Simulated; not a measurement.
**Cd started on a Ga site in spinel ZnGa2O4, 56 atoms, charge −1 (first site at 0.500, 0.500, 0.500 in fractions of the cell)**

All numbers come from an electronic-structure code (PAW, plane waves, no spin–orbit coupling) at the single k point (¼, ¼, ¼) without its symmetry partners. The atoms were relaxed with PBEsol in a fixed cell; other functionals are single points on those atoms unless said otherwise. The valence top and gap of the host come from its small cell on a dense mesh, with the band extrema sought between the mesh points, lined up by the mean potential, PBEsol gap 2.50 eV, HSE06 gap 4.36 eV. The charge correction uses an assumed dielectric constant of 10.4.

Cell: a = 8.340 Å, b = 8.340 Å, c = 8.340 Å, α = 90.00°, β = 90.00°, γ = 90.00°.

Nearest atoms after relaxation, from the placed atom (for vacancies from the middle of the vacant sites): O at 2.22 Å, O at 2.22 Å, O at 2.22 Å, O at 2.22 Å, O at 2.22 Å, O at 2.22 Å, Ga at 2.98 Å, Ga at 2.98 Å.

Chemical potentials μ are those of reference phases of the elements at zero temperature by the same functional (the usual solids, diamond for C, grey Sn, and the molecules H2, N2, O2, F2, Cl2, Br2 and S8).

| functional | E(defect) − E(host) − Σ nμ + q·E_VBM (eV) | monopole (eV) | alignment (eV) | formation energy at E_F = VBM (eV) | moment (μB) | wall time, shared host |
| --- | --- | --- | --- | --- | --- | --- |
| PBEsol | 5.11 | 0.24 | 0.00 | 5.35 | 0 (no spin) | 6.1 s on NVIDIA H100 (relaxation) |
| HSE06 | 6.33 | 0.24 | 0.00 | 6.57 | 0 (no spin) | 24 s on NVIDIA H100 |

Q: How does the monopole term follow by hand for this cubic cell?

A: q²·α·e²/(4πε₀)/(2εL) with the Madelung constant α = 2.837 and e²/4πε₀ = 14.40 eV·Å: 1 × 2.837 × 14.40 / (2 × 10.4 × 8.340) = 0.24 eV.

HSE06 one-electron levels near the gap (the ten most localised at most), from the host's valence top, not corrected for the charge's images:

```tsv
level (eV)	spin	filling	atoms sharing it	element of the atom with most weight
-0.10	both	2.00	25.8	spread
-0.10	both	2.00	25.8	spread
-0.05	both	2.00	33.0	spread
-0.05	both	2.00	33.0	spread
-0.01	both	2.00	29.0	spread
0.17	both	2.00	32.4	spread
0.18	both	2.00	33.3	spread
0.18	both	2.00	33.3	spread
0.77	both	2.00	8.0	O
0.77	both	2.00	8.0	O
```

All elements are taken at their own reference at once; growth conditions shift these energies, within the limits that competing phases set.

One k point and a cell of this size can leave errors of several tenths of an eV in such numbers.
